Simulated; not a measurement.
# GdCl3 (ReO3 type): equation of state and elastic constants

One table from this session's results is given with a row withheld; the runs are named, their logs left out.

Computed with an electronic-structure code (DFT PBEsol, scalar-relativistic, plane waves, PAW, unless a step's input says otherwise).

## The structure to begin with

Symmetry: Pm-3m, No. 221, cubic system. The conventional cell has a = 5.283 Å, b = 5.283 Å, c = 5.283 Å, α = 90.00°, β = 90.00°, γ = 90.00°. Gd (site symmetry m-3m) is surrounded by 6 Cl at 2.64 Å. Cl (site symmetry 4/mmm) is surrounded by 2 Gd at 2.64 Å.

Structure file:

```xyz
4
Lattice="5.2825 0.0000 0.0000 0.0000 5.2825 0.0000 0.0000 0.0000 5.2825" Properties=species:S:1:pos:R:3 pbc="T T T"
Gd    0.0000    0.0000    0.0000
Cl    2.6413    0.0000    0.0000
Cl    0.0000    0.0000    2.6413
Cl    0.0000    2.6413    0.0000
```

An earlier run at PBEsol left this cell at 36.852 Å³/atom and 0.00 GPa (6×6×6 mesh).

Volume factors to run: 0.980, 1.020, 0.960, 1.040.

The first run:

input.yaml reads:

```yaml
crystal:
  lattice:
    - [5.2470632949, 0.0, 0.0]
    - [0.0, 5.2470632949, 0.0]
    - [0.0, 0.0, 5.2470632949]
  atoms:
    - { symbol: Gd, position: [0.0, 0.0, 0.0], spin: 7.56 }
    - { symbol: Cl, position: [0.5, 0.0, 0.0] }
    - { symbol: Cl, position: [0.0, 0.0, 0.5] }
    - { symbol: Cl, position: [0.0, 0.5, 0.0] }
basis:
  ecutwfc: 420
  ecutrho_ratio: 4
kpoints:
  mp_grid: { grid: [6, 6, 6] }
hamiltonian:
  xc: pbesol
scf:
  occupations: { method: gaussian, width: 0.05 }
output:
  forces: true
  stress: true
  eigenvalues: true
  populations: true
magnetization:
  spin_polarized: true
```

On the command line:

```bash
$ dft run input.yaml --threads 4 --pin off --max-ram 4096MiB --backend cpu --events-out ev --progress --plain --runs-dir out
```

Steps of the session up to this table: Scaling the volume by 0.980; Volume × 1.020; Scaling the volume by 0.960; Volume × 1.040.

One table of the session follows, with a row left open; its other results are not shown here.

It belongs to the step «The fit». 

| volume (Å³/atom) | energy (meV/atom) | pressure (GPa) | gap (eV) |
| --- | --- | --- | --- |
| 35.378 | 7.41 | 1.67 | 2.75 |
| 36.115 | 1.78 | 0.79 | 2.66 |
| 36.852 | 0.00 | 0.00 | 2.57 |
| 37.589 | ? | ? | ? |
| 38.326 | 6.42 | -1.35 | 2.38 |

Q: Estimate the row for volume (Å³/atom) = 37.589 from the others.

Worked estimate for «energy (meV/atom)». A straight line through the neighbours (36.852, 0.00) and (38.326, 6.42) gives 0.00 + (6.42 − 0.00) × (37.589 − 36.852) / (38.326 − 36.852) = 3.21; a parabola fitted to 3 rows on both sides gives 1.55.

As computed: energy (meV/atom): 1.66; pressure (GPa): -0.71; gap (eV): 2.47. In «energy (meV/atom)» the line misses by +1.55 and the parabola by -0.11.

To keep in mind: Warnings in the runs' records: xc potential rough in thin density.

Run times: 6 of the runs behind this (inputs of 4 atoms) needed 8.5 to 48 s of wall time each (median 9.2 s), on 4 threads (processor not recorded). Among them: PBEsol single point (4 runs), 8.5 to 9.6 s each; PBEsol elastic-constant run, 48 s. This isn't a like-for-like benchmark. The program was a development build.
